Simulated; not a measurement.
## Structure search: one SiS₃ candidate

These are results of DFT PBE, scalar-relativistic, plane waves, PAW, not measurements. Cutoff 420 eV, Gaussian smearing, Γ-centred meshes. Cell and atoms relax first on a coarse mesh and then on a finer one. In between, the cell is made exact in the group found at 0.06 Å. In metals the finer mesh still leaves noise of several meV/atom or more. The steps can't lower the symmetry of their start. No spin polarisation.

The guess for SiS₃ was made by a generator: random cell by space group and Wyckoff sites (Cmmm, No. 65). Lengths were set from tabulated atomic sizes, so they are only a guess.

```
CELL_PARAMETERS angstrom
3.76182 -4.77876 0.00000
3.76182 4.77876 0.00000
0.00000 0.00000 2.49155
ATOMIC_POSITIONS crystal
Si 0.50000 0.50000 0.00000
S 0.00000 0.00000 0.00000
S 0.19446 0.80554 0.00000
S 0.80554 0.19446 0.00000
```

Formation energies are uncorrected and refer to the elements' standard structures at the same level.

Question: Which structure results?

Answer: The symmetry stays Cmmm (No. 65). The volume per atom shrinks by 23.8 %, from 22.4 to 17.1 Å³. The shortest distance goes from 1.86 Å (S–S) to 2.41 Å (Si–S). The energy falls by about 1.0 eV/atom (the start's value is from the coarse mesh). Conventional cell: a = 4.820 Å, b = 11.436 Å, c = 2.478 Å. Si has 4 S at 2.41–2.55 Å and 2 Si at 2.48 Å; S on a site of symmetry mmm is surrounded by 2 Si at 2.41 Å and 2 S at 2.48 Å; around S on a site of symmetry m2m lie 4 S at 2.48–2.49 Å and 1 Si at 2.55 Å.

Space group Cmmm (No. 65). a = 4.820 Å, b = 11.436 Å, c = 2.478 Å, α = 90.00°, β = 90.00°, γ = 90.00°
```
atom  site  symmetry       x       y       z
  Si    2b       mmm  0.5000  0.0000  0.0000
   S    2a       mmm  0.0000  0.0000  0.0000
   S    4i       m2m  0.5000  0.2230  0.0000
```

Question: Give its energy and gap.

Answer: The energy over the elements is +0.23 eV/atom and the gap on the 10×10×18 mesh of the 4-atom cell is 0 eV (a metal).

The separate elements lie lower, so it is unstable against them.

The last run used Gaussian smearing of 0.10 eV. The reference form of S is held partly by dispersion forces, which this level lacks. Symmetry constrained the relaxation, so the result can be a saddle point. Another cell of SiS3 relaxed alike, in P6_3/mmc, lies 29 meV/atom lower, so this cell isn't the stable form at this level.

Wall time of the runs, where recorded: PBE single point (4 atoms), 7.1 s; PBE cell relaxation (3 runs, 4 to 8 atoms), 2.4 to 4.3 min each. They ran on one thread of Intel Xeon at 2.5 GHz (Skylake/Cascade Lake). Launch command: `dft run input.yaml --threads 1 --pin off --max-ram 2560MiB --backend cpu --events-out ev --progress --plain --runs-dir out`. This isn't a like-for-like benchmark. The hosts were shared, and the program was a development build.
